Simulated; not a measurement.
Level of theory: DFT PBE, scalar-relativistic, plane waves, PAW. Settings: cutoff 420 eV, Γ-centred meshes spaced at most about 0.3 Å⁻¹, and about 0.25 Å⁻¹ or finer for metals (2π included), Gaussian smearing. No spin polarisation.

Each guess is relaxed in cell and atoms at zero pressure, on a coarse mesh first where it starts far from rest and then on a converged one. The steps can't lower the symmetry of the start, but it can rise. Energies are static (0 K, no zero-point motion).

Two unrelaxed guesses for BC₅:

Guess 1.

```
CELL_PARAMETERS angstrom
0.00000 2.64046 2.64046
2.64046 0.00000 2.64046
2.64046 2.64046 0.00000
ATOMIC_POSITIONS crystal
B 0.25000 0.25000 0.25000
C 0.50000 0.50000 0.50000
C 0.87275 0.87275 0.87275
C 0.87275 0.87275 0.38176
C 0.87275 0.38176 0.87275
C 0.38176 0.87275 0.87275
```

Guess 2.

```
CELL_PARAMETERS angstrom
4.69389 0.00000 0.00000
-2.34694 4.06503 0.00000
0.00000 0.00000 3.92224
ATOMIC_POSITIONS crystal
B 0.00000 0.00000 0.00000
C 0.50000 0.00000 0.50000
C 0.50000 0.50000 0.50000
C 0.00000 0.50000 0.50000
C 0.33333 0.66667 0.00000
C 0.66667 0.33333 0.00000
```

Question: Which guess leads to the lower structure, and by how much?

Answer: Guess 2 ends lower, by 1.21 eV/atom. Guess 1: F-43m at 6.1 Å³/atom → F-43m at 8.4 Å³/atom; Guess 2: P6/mmm at 12.5 Å³/atom → P6/mmm at 11.2 Å³/atom. Counting C atoms around B (those within 1.25 times the shortest such distance or 1.15 times the sum of covalent radii, 1.27 where that leaves under three; the shortest distance is added where it exceeds 1.18 times the sum of covalent radii), the end of guess 1 has B 16 from 2.5 Å and the end of guess 2 has B 6. The end of guess 1 holds C–C units of three or more atoms (shortest 1.57 Å); the end of guess 2 holds C–C nets (shortest 1.52 Å). End of guess 1. Conventional cell: a = 5.867 Å. B has 16 C at 2.50–2.54 Å (long against the sum of covalent radii); C on a site of symmetry -43m has 12 C at 2.40 Å and 4 B at 2.54 Å (long against the sum of covalent radii); C on a site of symmetry 3m is surrounded by 3 C at 1.57 Å, 3 C at 2.40 Å and 3 B at 2.50 Å. End of guess 2. Conventional cell: a = 3.045 Å, c = 8.332 Å. B has 6 C at 1.76 Å; C on a site of symmetry mmm is surrounded by 4 C at 1.52 Å; C on a site of symmetry -6m2 has 3 B at 1.76 Å and 3 C at 1.76 Å.

Ends held by symmetry can be saddle points. Neither end is the lowest form computed: that has space group Cmmm (No. 65) and lies 1.20 eV/atom below the better end. Even the lowest of the cells shown lies +2.69 eV/atom against the elements. Weakly bound directions are ill-defined at this level, which has no dispersion term (P6/mmm), and this can change margins and order among such cells. In F-43m, P6/mmm an odd number of electrons in the primitive cell allows no gap without spin; a larger cell or a magnetic state could open one. B and C stand nearly free of neighbours here, and without spin polarisation the energy of such atoms comes out too high. Some structure types and database cells were kept out of the candidates from the start, so a known form may be missing.
